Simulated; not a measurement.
Input file:

```yaml
crystal:
  lattice:
    - [3.7163118342, 0.0, 0.0]
    - [-1.8581559171, 3.2184204568, 0.0]
    - [0.0, 0.0, 9.2761817004]
  atoms:
    - { symbol: Cu, position: [0.0, 0.0, 0.0] }
    - { symbol: Cl, position: [0.0, 0.0, 0.25] }
    - { symbol: Cu, position: [0.3333333333, 0.6666666667, 0.3333333333] }
    - { symbol: Cl, position: [0.3333333333, 0.6666666667, 0.5833333333] }
    - { symbol: Cu, position: [0.6666666667, 0.3333333333, 0.6666666667] }
    - { symbol: Cl, position: [0.6666666667, 0.3333333333, 0.9166666667] }
basis:
  ecutwfc: 420
kpoints:
  mp_grid: { grid: [12, 12, 4] }
hamiltonian:
  xc: pbesol
scf:
  occupations: { method: gaussian, width: 0.02 }
output:
  forces: true
  stress: true
  eigenvalues: true
  populations: true
relax:
  adjacent_minimum: "off"
  f_tol: 0.01
  max_steps: 45
  cell: { stress_tol: 0.05 }
```

Launched with
```bash
dft run input.yaml --threads 2 --pin off --max-ram 4096MiB --backend cpu --events-out ev --progress --plain --runs-dir out
```

Level of theory: DFT PBEsol, scalar-relativistic, plane waves, PAW.

Part of what the program printed, abridged:

```
Pseudopotentials: kind: paw
Pseudopotential: Cu, paw, valence charge 19, recommended cutoff 420 eV (normal)
Pseudopotential: Cl, paw, valence charge 7, recommended cutoff 420 eV (normal)
Functional definition: PBEsol
Crystal: 6 atoms, lattice volume = 110.949 Å³
Basis set: ecut = 420 eV, 2179 PW (Γ), exchange–correlation on 50×50×128 points (8 copies of the dense FFT grid, shifted against one another)
Bands: 47, of which v1, the nominal top of the filled ones, is band 39 counted from 1 (38 counted from 0)
Symmetry: 18 space group operations
Space group: R3m (ITA 160), of the structure as read, at distance tolerance 4.8e-5 Å
k-points: 69 of 576 (time reversal used)
Initial density: superposition of atomic densities (neutral atoms: chi_scale 0, normalization atom), corrected by the library's trained network
Initial wavefunctions: pseudopotential atomic-orbital guess
Functional: x = pbesol(κ = 0.804, μ = 0.12345679), c = pbesol(β = 0.046)
SCF iter   1: F=—  HF=-22950.970975 eV  |F-HF|=—  |Δ(HF+E_count)|=         —  Δρ=1.35e-2  dr2=1.26e-1  ethr=1.77e-3  ⟨swp⟩=6.4  Hψ=12726  notcnv=0  defer=1
SCF iter   2: F=—  HF=-22950.957195 eV  |F-HF|=—  |Δ(HF+E_count)|=   1.38e-2  Δρ=8.12e-3  dr2=4.60e-2  ethr=1.62e-4  ⟨swp⟩=2.7  Hψ=6741  notcnv=0  defer=159
SCF iter   3: F=—  HF=-22950.940924 eV  |F-HF|=—  |Δ(HF+E_count)|=   1.63e-2  Δρ=2.80e-3  dr2=8.44e-3  ethr=5.90e-5  ⟨swp⟩=2.9  Hψ=5975  notcnv=0  defer=159
SCF iter   4: F=—  HF=-22950.939122 eV  |F-HF|=—  |Δ(HF+E_count)|=   1.80e-3  Δρ=5.29e-4  dr2=4.14e-4  ethr=1.08e-5  ⟨swp⟩=2.0  Hψ=5140  notcnv=0  defer=159
SCF iter   5: F=—  HF=-22950.939361 eV  |F-HF|=—  |Δ(HF+E_count)|=   2.39e-4  Δρ=1.80e-4  dr2=4.12e-5  ethr=5.31e-7  ⟨swp⟩=2.0  Hψ=4740  notcnv=0  defer=159
SCF iter   6: F=—  HF=-22950.939389 eV  |F-HF|=—  |Δ(HF+E_count)|=   2.73e-5  Δρ=3.71e-5  dr2=1.41e-6  ethr=5.29e-8  ⟨swp⟩=2.0  Hψ=4913  notcnv=0  defer=159
SCF iter   7: F=—  HF=-22950.939390 eV  |F-HF|=—  |Δ(HF+E_count)|=   1.70e-6  Δρ=3.93e-5  dr2=1.28e-6  ethr=1.81e-9  ⟨swp⟩=2.0  Hψ=5568  notcnv=0  defer=159
SCF iter   8: F=-22950.939391 eV  HF=-22950.939391 eV  |F-HF|=1.83e-8  |Δ(HF+E_count)|=   6.24e-7  Δρ=6.40e-6  dr2=2.10e-8  ethr=1.28e-10  ⟨swp⟩=7.5  Hψ=14581  notcnv=0
SCF 1 converged in 8 iterations: F = -22950.939391 eV  dr2 = 2.10e-8
relax step   1: F+E_penalty+E_count = -22950.93939111 eV  Δ(F+E_penalty+E_count) = +0.000e0 eV  max|allowed force component| = 8.549e-2 eV/Å  Δτ_max = 0.0000 Å  P = +0.084 GPa  Ω = 110.949 Å³  (8 SCF iters, dr2 threshold 1.00e-7 eV, accepted)
Crystal: 6 atoms, lattice volume = 111.000 Å³
Basis set: ecut = 420 eV, 2191 PW (Γ), exchange–correlation on 50×50×128 points (8 copies of the dense FFT grid, shifted against one another)
Initial density: handed on by an earlier stage of this run
Initial wavefunctions: those handed on with the density
SCF iter   1: F=—  HF=-22950.944005 eV  |F-HF|=—  |Δ(HF+E_count)|=         —  Δρ=4.26e-4  dr2=1.14e-4  ethr=1.57e-7  ⟨swp⟩=2.4  Hψ=16841  notcnv=0
SCF iter   2: F=—  HF=-22950.943978 eV  |F-HF|=—  |Δ(HF+E_count)|=   2.68e-5  Δρ=2.33e-4  dr2=3.93e-5  ethr=1.47e-7  ⟨swp⟩=1.0  Hψ=3243  notcnv=0
SCF iter   3: F=—  HF=-22950.943970 eV  |F-HF|=—  |Δ(HF+E_count)|=   7.41e-6  Δρ=1.24e-4  dr2=9.83e-6  ethr=5.03e-8  ⟨swp⟩=2.1  Hψ=4913  notcnv=0
SCF iter   4: F=—  HF=-22950.943968 eV  |F-HF|=—  |Δ(HF+E_count)|=   2.56e-6  Δρ=4.66e-5  dr2=1.62e-6  ethr=1.26e-8  ⟨swp⟩=2.8  Hψ=5868  notcnv=0
SCF iter   5: F=-22950.943968 eV  HF=-22950.943968 eV  |F-HF|=1.20e-8  |Δ(HF+E_count)|=   1.71e-7  Δρ=1.21e-5  dr2=1.69e-7  ethr=7.69e-10  ⟨swp⟩=5.2  Hψ=12345  notcnv=0
SCF 2 converged in 5 iterations: F = -22950.943968 eV  dr2 = 1.69e-7
relax step   2: F+E_penalty+E_count = -22950.94396755 eV  Δ(F+E_penalty+E_count) = -4.576e-3 eV  max|allowed force component| = 5.916e-2 eV/Å  Δτ_max = 0.0029 Å  P = +0.036 GPa  Ω = 111.000 Å³  energy of the carried Pulay correction = -1.733e-5 eV  (5 SCF iters, dr2 threshold 6.00e-7 eV, accepted)
Crystal: 6 atoms, lattice volume = 110.943 Å³
Basis set: ecut = 420 eV, 2215 PW (Γ), exchange–correlation on 50×50×128 points (8 copies of the dense FFT grid, shifted against one another)
SCF iter   1: F=—  HF=-22950.947118 eV  |F-HF|=—  |Δ(HF+E_count)|=         —  Δρ=5.78e-4  dr2=2.68e-4  ethr=3.05e-7  ⟨swp⟩=2.8  Hψ=17142  notcnv=0
SCF iter   2: F=—  HF=-22950.947050 eV  |F-HF|=—  |Δ(HF+E_count)|=   6.76e-5  Δρ=3.24e-4  dr2=9.58e-5  ethr=3.05e-7  ⟨swp⟩=2.3  Hψ=4749  notcnv=0
SCF iter   3: F=—  HF=-22950.947025 eV  |F-HF|=—  |Δ(HF+E_count)|=   2.54e-5  Δρ=1.30e-4  dr2=1.18e-5  ethr=1.23e-7  ⟨swp⟩=2.0  Hψ=4904  notcnv=0
SCF iter   4: F=—  HF=-22950.947024 eV  |F-HF|=—  |Δ(HF+E_count)|=   1.31e-6  Δρ=9.51e-5  dr2=6.13e-6  ethr=1.52e-8  ⟨swp⟩=2.0  Hψ=5831  notcnv=0
SCF iter   5: F=—  HF=-22950.947022 eV  |F-HF|=—  |Δ(HF+E_count)|=   1.12e-6  Δρ=4.07e-5  dr2=1.21e-6  ethr=7.86e-9  ⟨swp⟩=2.0  Hψ=4206  notcnv=0
SCF iter   6: F=-22950.947022 eV  HF=-22950.947022 eV  |F-HF|=4.18e-8  |Δ(HF+E_count)|=   1.39e-7  Δρ=8.69e-6  dr2=6.36e-8  ethr=7.69e-10  ⟨swp⟩=4.1  Hψ=10702  notcnv=0
SCF 3 converged in 6 iterations: F = -22950.947022 eV  dr2 = 6.36e-8
relax step   3: F+E_penalty+E_count = -22950.94702223 eV  Δ(F+E_penalty+E_count) = -3.055e-3 eV  max|allowed force component| = 9.683e-3 eV/Å  Δτ_max = 0.0032 Å  P = +0.047 GPa  Ω = 110.943 Å³  energy of the carried Pulay correction = +2.024e-6 eV  (6 SCF iters, dr2 threshold 6.00e-7 eV, accepted)
Crystal: 6 atoms, lattice volume = 111.073 Å³
SCF iter   1: F=—  HF=-22950.947190 eV  |F-HF|=—  |Δ(HF+E_count)|=         —  Δρ=5.94e-4  dr2=1.80e-4  ethr=2.45e-7  ⟨swp⟩=2.6  Hψ=14225  notcnv=0
SCF iter   2: F=—  HF=-22950.947156 eV  |F-HF|=—  |Δ(HF+E_count)|=   3.43e-5  Δρ=3.15e-4  dr2=5.69e-5  ethr=2.31e-7  ⟨swp⟩=2.2  Hψ=4881  notcnv=0
SCF iter   3: F=—  HF=-22950.947157 eV  |F-HF|=—  |Δ(HF+E_count)|=   5.88e-7  Δρ=3.19e-4  dr2=6.29e-5  ethr=7.29e-8  ⟨swp⟩=2.0  Hψ=5697  notcnv=0
SCF iter   4: F=—  HF=-22950.947135 eV  |F-HF|=—  |Δ(HF+E_count)|=   2.17e-5  Δρ=2.42e-5  dr2=6.13e-7  ethr=7.29e-8  ⟨swp⟩=2.8  Hψ=5598  notcnv=0
SCF iter   5: F=—  HF=-22950.947146 eV  |F-HF|=—  |Δ(HF+E_count)|=   1.11e-5  Δρ=7.43e-6  dr2=5.87e-8  ethr=7.86e-10  ⟨swp⟩=2.1  Hψ=4552  notcnv=0
SCF iter   6: F=-22950.947146 eV  HF=-22950.947146 eV  |F-HF|=1.75e-10  |Δ(HF+E_count)|=   1.73e-8  Δρ=2.53e-6  dr2=4.61e-9  ethr=8.29e-12  ⟨swp⟩=3.0  Hψ=13648  notcnv=0
SCF 4 converged in 6 iterations: F = -22950.947146 eV  dr2 = 4.61e-9
relax step   4: F+E_penalty+E_count = -22950.94714592 eV  Δ(F+E_penalty+E_count) = -1.237e-4 eV  max|allowed force component| = 5.151e-4 eV/Å  Δτ_max = 0.0053 Å  P = -0.026 GPa  Ω = 111.073 Å³  energy of the carried Pulay correction = -4.222e-5 eV  (6 SCF iters, dr2 threshold 6.47e-9 eV, accepted)
Basis set: ecut = 420 eV, 2215 PW (Γ), exchange–correlation on 54×54×128 points (8 copies of the dense FFT grid, shifted against one another)
Initial wavefunctions: pseudopotential atomic-orbital guess (no wavefunctions were taken with the density)
SCF iter   1: F=—  HF=-22950.946899 eV  |F-HF|=—  |Δ(HF+E_count)|=         —  Δρ=1.58e-4  dr2=6.36e-7  ethr=8.64e-8  ⟨swp⟩=3.1  Hψ=21690  notcnv=0
SCF iter   2: F=—  HF=-22950.947107 eV  |F-HF|=—  |Δ(HF+E_count)|=   2.08e-4  Δρ=8.05e-5  dr2=1.78e-7  ethr=8.16e-10  ⟨swp⟩=2.0  Hψ=4743  notcnv=0
SCF iter   3: F=—  HF=-22950.947173 eV  |F-HF|=—  |Δ(HF+E_count)|=   6.65e-5  Δρ=2.14e-5  dr2=2.41e-7  ethr=2.28e-10  ⟨swp⟩=2.1  Hψ=5807  notcnv=0
SCF iter   4: F=—  HF=-22950.947174 eV  |F-HF|=—  |Δ(HF+E_count)|=   6.06e-7  Δρ=8.04e-7  dr2=4.72e-10  ethr=2.28e-10  ⟨swp⟩=3.0  Hψ=5934  notcnv=0
SCF iter   5: F=—  HF=-22950.947174 eV  |F-HF|=—  |Δ(HF+E_count)|=   1.31e-9  Δρ=4.21e-7  dr2=2.22e-10  ethr=1.00e-12  ⟨swp⟩=5.0  Hψ=11982  notcnv=0
SCF iter   6: F=-22950.947174 eV  HF=-22950.947174 eV  |F-HF|=1.46e-11  |Δ(HF+E_count)|=  1.93e-10  Δρ=8.43e-8  dr2=1.02e-11  ethr=1.00e-12  ⟨swp⟩=3.0  Hψ=11553  notcnv=0
SCF 5 converged in 6 iterations: F = -22950.947174 eV  dr2 = 1.02e-11
SCF converged after 6 iterations
Free energy (F): -22950.947174 eV
Harris-Foulkes:  -22950.947174 eV  (|F-HF|=1.46e-11)
Internal energy: -22950.947174 eV  (E = F + TS)
E sigma→0 (E₀):  -22950.947174 eV
Fermi energy:    8.427585 eV
--- Per-component energies (eV) ---
  E_band       = -1509.785875
  E_kinetic    = 1387.310002
  E_local      = -17272.701796  (includes V_loc(G=0)·N_el)
  E_nonlocal   = 1312.197192
  E_hartree    = 7591.932881
  E_xc         = -578.024400
  E_vxc        = -701.354941  (∫ρ·V_xc dr)
  E_paw        = -6847.390009  (= ΣΔE_a)
  E_vpaw       = -1419.103251  (= ΣTr[D̂ρ^β])
  E_aug_tail   = 0.000961  (compensation charges beyond the density's cutoff)
  E_ewald      = -8545.125908
  E_core_change = 0.853903  (= ΣΔE_core)
  E_smearing   =  0.000000  (= −TS)
--- Forces (eV/Å), atoms counted from 1 ---
  atom   1  Cu     0.00000000     0.00000000     0.00040987
  atom   2  Cl     0.00000000     0.00000000    -0.00040991
  atom   3  Cu     0.00000000     0.00000000     0.00040987
  atom   4  Cl     0.00000000     0.00000000    -0.00040991
  atom   5  Cu     0.00000000     0.00000000     0.00040987
  atom   6  Cl     0.00000000     0.00000000    -0.00040991
--- Stress (GPa, compression-positive) ---
       -0.032244       0.000000       0.000000
        0.000000      -0.032244       0.000000
        0.000000       0.000000      -0.016165
  P = ⅓ Tr σ = -0.0269 GPa (-0.269 kbar)
--- Band table (eV; the first three rows and the last of 69) ---
  k-point 0: bands = ["-102.8486", "-102.8486", "-102.8486", "-60.4263", "-60.4263", "-60.4261", "-60.4261", "-60.4261", "-60.4261", "-60.4259", "-60.4259", "-60.4257", "-9.1926", "-8.7928", "-8.7928", "1.4931", "1.4931", "2.9191", "2.9191", "2.9246", "2.9488", "2.9488", "2.9488", "2.9488", "6.3931", "6.3931", "6.4108", "6.4108", "6.4108", "6.4108", "6.8375", "6.8375", "7.6792", "7.6792", "7.6792", "7.6792", "8.1490", "8.1508", "8.1508", "8.7039", "10.8548", "10.8548", "14.4274", "14.4274", "14.7072", "14.7072", "14.7180"]
  k-point 1: bands = ["-102.8486", "-102.8486", "-102.8486", "-60.4264", "-60.4261", "-60.4261", "-60.4261", "-60.4260", "-60.4260", "-60.4259", "-60.4259", "-60.4257", "-9.1590", "-8.9323", "-8.6861", "1.1943", "1.9235", "2.7738", "2.9226", "2.9226", "2.9413", "2.9413", "2.9527", "2.9527", "6.3825", "6.3825", "6.3875", "6.3875", "6.4531", "6.4531", "6.6181", "7.1582", "7.5413", "7.5413", "7.8468", "7.8468", "7.8956", "8.1109", "8.1109", "9.0891", "10.4331", "11.0143", "14.1514", "14.5527", "14.8115", "14.8115", "14.8966"]
  k-point 2: bands = ["-102.8485", "-102.8485", "-102.8485", "-60.4264", "-60.4261", "-60.4261", "-60.4260", "-60.4260", "-60.4260", "-60.4260", "-60.4259", "-60.4259", "-9.0653", "-9.0653", "-8.6459", "1.0874", "2.3926", "2.3926", "2.9314", "2.9314", "2.9314", "2.9314", "2.9538", "2.9538", "6.3784", "6.3784", "6.3784", "6.3784", "6.4750", "6.4750", "6.5403", "7.4856", "7.4856", "7.5258", "7.5258", "8.0014", "8.0014", "8.0014", "8.0014", "9.7701", "9.7701", "11.0461", "14.2530", "14.2530", "15.0547", "15.0547", "15.0547"]
  k-point 68: bands = ["-102.8485", "-102.8485", "-102.8485", "-60.4265", "-60.4265", "-60.4265", "-60.4263", "-60.4263", "-60.4263", "-60.4260", "-60.4260", "-60.4260", "-8.5142", "-8.5142", "-8.5142", "1.5824", "1.5824", "1.5824", "2.1691", "2.1691", "2.1691", "2.8459", "2.8459", "2.8459", "6.1981", "6.1981", "6.1981", "6.3725", "6.3725", "6.3725", "6.6070", "6.6070", "6.6070", "6.9309", "6.9309", "6.9309", "7.2673", "7.2673", "7.2673", "13.0704", "13.0704", "13.0704", "13.3302", "13.3302", "13.3302", "15.0795", "15.0795"]
--- Relaxed structure (4 steps of the walk, 4 accepted, 1 SCFs on fresh bases) ---
  F+E_penalty+E_count = -22950.94717405 eV   max|allowed force component| = 4.099e-4 eV/Å   (the final SCF, on the basis selected at the relaxed cell)
  cell:  # Å, volume = 111.0735 Å³
    - [3.74199214, 0.0, 0.0]
    - [-1.87099607, 3.24066025, 0.0]
    - [0.0, 0.0, 9.15954682]
  atoms:
    - { symbol: Cu, position: [0.0, 0.0, -8.93716639e-5] }
    - { symbol: Cl, position: [0.0, 0.0, 0.25008937] }
    - { symbol: Cu, position: [0.33333333, 0.66666666, 0.33324396] }
    - { symbol: Cl, position: [0.33333333, 0.66666666, 0.58342270] }
    - { symbol: Cu, position: [0.66666666, 0.33333333, 0.66657729] }
    - { symbol: Cl, position: [0.66666666, 0.33333333, 0.91675603] }
--- Löwdin populations: 6 sites ---
  site symbol q [e]
     0     Cu     18.4037
     1     Cl      7.4148
     2     Cu     18.4037
     3     Cl      7.4148
     4     Cu     18.4037
     5     Cl      7.4148
  spilling = 0.006980 (of n_electrons = 78.000000)
```

The relaxation met its thresholds.

Time: 2.5 min on 2 threads of AMD EPYC 7R43 64-Core Processor (Zen 3), with other jobs on the host, peak memory 0.61 GiB.